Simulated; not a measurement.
# TiP (P1): convergence with ecutrho ratio

Aim: find how far ecutrho ratio must go before the results for TiP settle, at PBE+U. This setting moves, with any that are tied to it; all else stays.

Everything below comes from runs of the program. Logs are shortened: lines on timing, memory, paths and dates and some standing lists are left out, and cuts for length are marked.

**1. The cell of the first run**

The typed cell holds 2 atoms: a = 3.925 Å, b = 3.925 Å, c = 3.925 Å, α = 60.00°, β = 60.00°, γ = 60.00°.

The cell was built by a generator and needn't be a form met in nature.

The cell isn't the ideal one: atoms moved at random, drawn with an rms of 0.05 Å.

**2. With ecutrho ratio 4**

Contents of input.yaml:

```yaml
crystal:
  lattice:
    - [0.0, 2.7753, 2.7753]
    - [2.7753, 0.0, 2.7753]
    - [2.7753, 2.7753, 0.0]
  atoms:
    - { symbol: Ti, position: [0.507655, 0.513753, 0.493557] }
    - { symbol: P, position: [0.245122, 0.245743, 0.26467] }
hamiltonian:
  xc: pbe
  pseudopotentials: { kind: nc }
  hubbard: { sites: [{ species: Ti, l: d, u_eff: 6.0 }] }
kpoints:
  mp_grid: { grid: [6, 6, 6] }
scf:
  occupations: { method: fermi_dirac, width: 0.05 }
output:
  forces: true
  stress: true
  eigenvalues: true
basis:
  ecutrho_ratio: 4
```

Potentials or basis: NC.

Run with:

```bash
$ dft run input.yaml --threads 2 --pin off --max-ram 5632MiB --backend cpu --events-out ev --progress --plain --runs-dir out
```

It took 2.1 min on 2 threads of Arm Neoverse V2, shared host; peak memory 0.78 GiB.

Results:

| Quantity | Value |
| --- | --- |
| Free energy | -1802.4772 eV |
| Pressure | 9.5 GPa |
| Largest force | 0.388 eV/Å |
| Band gap on the k mesh | none (metal or under the smearing width) |

**3. With ecutrho ratio 5**

Edit input.yaml of step 2 so:

```diff
@@ -21,2 +21,2 @@
 basis:
-  ecutrho_ratio: 4
+  ecutrho_ratio: 5
```

Potentials or basis: NC.

Run with:

```bash
$ dft run input.yaml --threads 2 --pin off --max-ram 5632MiB --backend cpu --events-out ev --progress --plain --runs-dir out
```

It took 2.1 min on 2 threads of Arm Neoverse V2, shared host; peak memory 0.79 GiB.

Results:

* Free energy: -1802.4772 eV
* Pressure: 9.5 GPa
* Largest force: 0.388 eV/Å
* Band gap on the k mesh: none (metal or under the smearing width)

**4. With ecutrho ratio 6**

Edit input.yaml of step 3 so:

```diff
@@ -21,2 +21,2 @@
 basis:
-  ecutrho_ratio: 5
+  ecutrho_ratio: 6
```

Run with:

```bash
$ dft run input.yaml --threads 2 --pin off --max-ram 5632MiB --backend cpu --events-out ev --progress --plain --runs-dir out
```

It took 1.8 min on 2 threads of Arm Neoverse V2, shared host; peak memory 0.81 GiB.

Results:

```yaml
Free_energy: -1802.4772 eV
Pressure: 9.5 GPa
Largest_force: 0.389 eV/Å
Band_gap_on_the_k_mesh: none (metal or under the smearing width)
```

**5. With ecutrho ratio 8**

Edit input.yaml of step 4 so:

```diff
@@ -21,2 +21,2 @@
 basis:
-  ecutrho_ratio: 6
+  ecutrho_ratio: 8
```

Run with:

```bash
$ dft run input.yaml --threads 2 --pin off --max-ram 5632MiB --backend cpu --events-out ev --progress --plain --runs-dir out
```

Wall time 2 min (2 threads of Arm Neoverse V2, shared host); peak memory 0.87 GiB.

It converged, with:

```
Free energy            : -1802.4772 eV
Pressure               : 9.5 GPa
Largest force          : 0.387 eV/Å
Band gap on the k mesh : none (metal or under the smearing width)
```

**6. With ecutrho ratio 10**

Edit input.yaml of step 5 so:

```diff
@@ -21,2 +21,2 @@
 basis:
-  ecutrho_ratio: 8
+  ecutrho_ratio: 10
```

Potentials or basis: NC.

Run with:

```bash
$ dft run input.yaml --threads 2 --pin off --max-ram 5632MiB --backend cpu --events-out ev --progress --plain --runs-dir out
```

It took 2.1 min on 2 threads of Arm Neoverse V2, shared host; peak memory 0.92 GiB.

Results (log left out):

```yaml
Free_energy: -1802.4772 eV
Pressure: 9.5 GPa
Largest_force: 0.389 eV/Å
Band_gap_on_the_k_mesh: none (metal or under the smearing width)
```

**7. With ecutrho ratio 12**

Edit input.yaml of step 6 so:

```diff
@@ -21,2 +21,2 @@
 basis:
-  ecutrho_ratio: 10
+  ecutrho_ratio: 12
```

Potentials or basis: NC.

Run with:

```bash
$ dft run input.yaml --threads 2 --pin off --max-ram 5632MiB --backend cpu --events-out ev --progress --plain --runs-dir out
```

Log:

```text
Warning: RAYON_NUM_THREADS=2 ignored (pool sized by the plan → 2); use --threads N
Engine: dft, aarch64-unknown-linux-gnu
Pseudopotentials: kind: nc
Pseudopotential: Ti, nc, valence charge 12, recommended cutoff 1155 eV (normal), Ti.nc.paw
Pseudopotential: P, nc, valence charge 5, recommended cutoff 598.650497 eV (normal), P.nc.paw
Functional definition: PBE
  parameter kappa = 0.804
  parameter beta = 0.06672455060314922
  exchange = pbe_x(kappa = kappa, mu = beta*pi^2/3)
  correlation = pbe_c(beta = beta)
Crystal: 2 atoms, lattice volume = 42.752 Å³
Basis set: ecut = 1155 eV, 3839 PW (Γ), exchange–correlation on 160×160×160 points (8 copies of the dense FFT grid, shifted against one another)
Bands: 13, of which v1, the nominal top of the filled ones, is band 9 counted from 1 (8 counted from 0)
Symmetry: 1 space group operations
Space group: P1 (ITA 1), of the structure as read, at distance tolerance 3.5e-5 Å
k-points: 112 of 216 (time reversal used)
Non-local potential: Ti, projectors of the file, l = 0: 2, l = 1: 2, l = 2: 2
Non-local potential: P, projectors of the file, l = 0: 2, l = 1: 2, l = 2: 2
Initial density: superposition of atomic densities (chi_scale 0.1, normalization cell, long waves kept (reshape's long-wave potential 0.00 eV rms))
Initial wavefunctions: pseudopotential atomic-orbital guess
Functional: x = pbe(κ = 0.804, μ = 0.2195149727645171), c = pbe(β = 0.06672455060314922)
SCF iter   1: F=—  HF=-1802.607278 eV  |F-HF|=—  |Δ(HF+E_count)|=         —  Δρ=7.65e-2  dr2=3.47e0  ethr=3.10e-3  ⟨swp⟩=7.8  Hψ=11019  notcnv=0
preconditioner: auto → Kerker (q_TF=auto, 2.340 Å⁻¹)  [metal: Δε(μ)=0.049 eV  Ē_g=7.156 eV  σ=0.050 eV  W_gap=0.24  n_scr=14 (ndim 8)  ℏωp=17.0 eV  f_vac=0.000  D(μ)=1.67/eV (n_scr^D=14)]
SCF iter   2: F=—  HF=-1802.073797 eV  |F-HF|=—  |Δ(HF+E_count)|=   5.33e-1  Δρ=4.04e-2  dr2=3.79e-1  ethr=3.10e-3  ⟨swp⟩=5.0  Hψ=4602  notcnv=0
[... 39 lines left out ...]
SCF iter  40: F=—  HF=-1802.477098 eV  |F-HF|=—  |Δ(HF+E_count)|=   6.51e-5  Δρ=2.07e-4  dr2=9.31e-6  ethr=1.18e-9  ⟨swp⟩=5.1  Hψ=9527  notcnv=0
SCF iter  41: F=—  HF=-1802.477171 eV  |F-HF|=—  |Δ(HF+E_count)|=   7.27e-5  Δρ=5.97e-5  dr2=8.31e-7  ethr=1.18e-9  ⟨swp⟩=5.7  Hψ=8594  notcnv=0
SCF iter  42: F=—  HF=-1802.477172 eV  |F-HF|=—  |Δ(HF+E_count)|=   1.04e-6  Δρ=1.64e-5  dr2=5.36e-8  ethr=5.88e-10  ⟨swp⟩=5.2  Hψ=8582  notcnv=0
SCF iter  43: F=-1802.477172 eV  HF=-1802.477172 eV  |F-HF|=1.55e-9  |Δ(HF+E_count)|=   5.30e-8  Δρ=3.94e-6  dr2=2.97e-9  ethr=3.15e-10  ⟨swp⟩=4.5  Hψ=6864  notcnv=0
SCF iter  44: F=-1802.477172 eV  HF=-1802.477172 eV  |F-HF|=1.56e-9  |Δ(HF+E_count)|=  3.64e-12  Δρ=3.94e-6  dr2=2.98e-9  ethr=1.75e-11  ⟨swp⟩=3.7  Hψ=7503  notcnv=0
SCF 1 converged in 44 iterations: F = -1802.477172 eV  dr2 = 2.98e-9
SCF converged after 44 iterations
Free energy (F): -1802.477172 eV
Harris-Foulkes:  -1802.477172 eV  (|F-HF|=1.56e-9)
Internal energy: -1802.471009 eV  (E = F + TS)
E sigma→0 (E₀):  -1802.474091 eV
Entropy (-TS):   -0.006163 eV (-3.081 meV/atom)
Fermi energy:    8.509226 eV
--- Per-component energies (eV) ---
  E_band       = -220.230260
  E_kinetic    = 715.287230
  E_local      = -1632.997533  (includes V_loc(G=0)·N_el)
  E_nonlocal   = 45.983942
  E_hartree    = 488.407675
  E_xc         = -293.827813
  E_vxc        = -326.235746  (∫ρ·V_xc dr)
  E_hubbard    = 4.241695  (on-site DFT+U / exact-exchange correction)
  E_vhub       = 0.915881  (the Hubbard potential's part of the band-sum identity)
  E_ewald      = -1129.566206
  E_smearing   = -0.006163  (= −TS)
  E_closure    = -0.000000  (closes the sum)
  Σ components = -1802.477172   (vs F -1802.477172, Δ=0.00e0)
--- Forces (eV/Å), atoms counted from 1 ---
  atom   1  Ti     0.17049118     0.12526841    -0.32606525
  atom   2  P     -0.17053045    -0.12525087     0.32607423
  max |Σ_I F_I| component: 3.93e-5 eV/Å
--- Stress (GPa, compression-positive) ---
        9.879991      -0.725659       0.660072
       -0.725659       9.878292       0.985900
        0.660072       0.985900       8.795090
  P = ⅓ Tr σ = 9.5178 GPa (95.178 kbar)
--- Band table (eV; the first three rows and the last of 112) ---
  k-point 0: bands = ["-49.9684", "-26.6293", "-26.0792", "-25.8741", "-2.8752", "4.7249", "6.0059", "6.1853", "10.6125", "10.8333", "11.6398", "12.6650", "13.0803"]
  k-point 1: bands = ["-49.9678", "-26.6354", "-26.0820", "-25.8765", "-2.6157", "4.8432", "5.5523", "6.1082", "10.4062", "10.6774", "11.7861", "12.3528", "12.7802"]
  k-point 2: bands = ["-49.9660", "-26.6477", "-26.0876", "-25.8812", "-2.0030", "4.4692", "5.1289", "6.2276", "10.1235", "10.4517", "10.6420", "11.6871", "12.5138"]
  k-point 111: bands = ["-49.9646", "-26.6530", "-26.0918", "-25.8841", "-1.6177", "3.9262", "5.3484", "6.3580", "9.7468", "10.0875", "10.6532", "11.1752", "12.0419"]
Occupation matrices written to <dir>
```

Wall time 2.5 min (2 threads of Arm Neoverse V2, shared host); peak memory 0.99 GiB.

What came out:

```
Free energy            : -1802.4772 eV
Pressure               : 9.5 GPa
Largest force          : 0.389 eV/Å
Band gap on the k mesh : none (metal or under the smearing width)
```

**8. Result**

| ecutrho ratio | energy less the tightest run, at zero smearing (meV/atom) | SCF cycles | CPU time (s) | peak memory (GiB) |
| --- | --- | --- | --- | --- |
| 4 | 0.00 | 45 | 250 | 0.78 |
| 5 | 0.00 | 44 | 250 | 0.79 |
| 6 | 0.00 | 42 | 210 | 0.81 |
| 8 | 0.00 | 43 | 230 | 0.87 |
| 10 | 0.00 | 43 | 250 | 0.92 |
| 12 | 0.00 | 44 | 300 | 0.99 |

Against the tightest run, the energy stays within 1 meV/atom from 4 on. The tightest run that finished is the yardstick and may itself not be fully converged.

Caveats: U without spin polarisation on a metal has little footing; the U is typed as a test and isn't derived for this compound.
